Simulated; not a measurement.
The calculation used DFT PBE, scalar-relativistic, plane waves, PAW. Settings: cutoff 420 eV, Γ-centred meshes spaced at most about 0.3 Å⁻¹, and about 0.25 Å⁻¹ or finer for metals (2π included), Gaussian smearing. Spin is collinear.

These are static total energies at zero pressure.

Two relaxed structures of CoW2:

A. (parallel moments up to 0.9 μB) Space group P-3m1 (No. 164), trigonal, a = 2.740 Å, c = 6.742 Å. Co has 6 W at 2.65 Å and 6 Co at 2.74 Å; around W lie 3 Co at 2.65 Å, 6 W at 2.74 Å and 3 W at 2.95 Å.

B. (parallel moments up to 0.4 μB) Space group P6_3/mmc (No. 194), hexagonal, a = 2.752 Å, c = 13.272 Å. Co is surrounded by 6 W at 2.62 Å and 6 Co at 2.75 Å; around W lie 3 Co at 2.62 Å, 6 W at 2.75 Å and 3 W at 2.94 Å.

Question: Which would you expect to be lower, and how large is the difference?

Answer: B is lower, by 26 meV/atom. A has Co and W ordered on fcc sites, space group P-3m1 (No. 164), 14.6 Å³/atom and no gap on its mesh; B has the 2H molybdenite type, space group P6_3/mmc (No. 194), 14.5 Å³/atom and no gap. Even the lower one lies +0.30 eV/atom against the reference forms of the elements (uncorrected), so neither is stable at this level. Both come from invented guesses. The lowest form computed isn't among them: it has Co and W ordered on hcp sites, space group Cmcm (No. 63), 14.4 Å³/atom and lies 5 meV/atom below the best shown.

The k mesh leaves some 4 meV/atom of noise in the energy of each metallic cell. Spin–orbit coupling, which can matter for W, is left out. The magnetic state reached may not be the lowest. Cells relaxed within their symmetry can be saddle points. Some structure types and database cells were kept out of the candidates from the start, so a known form may be missing.
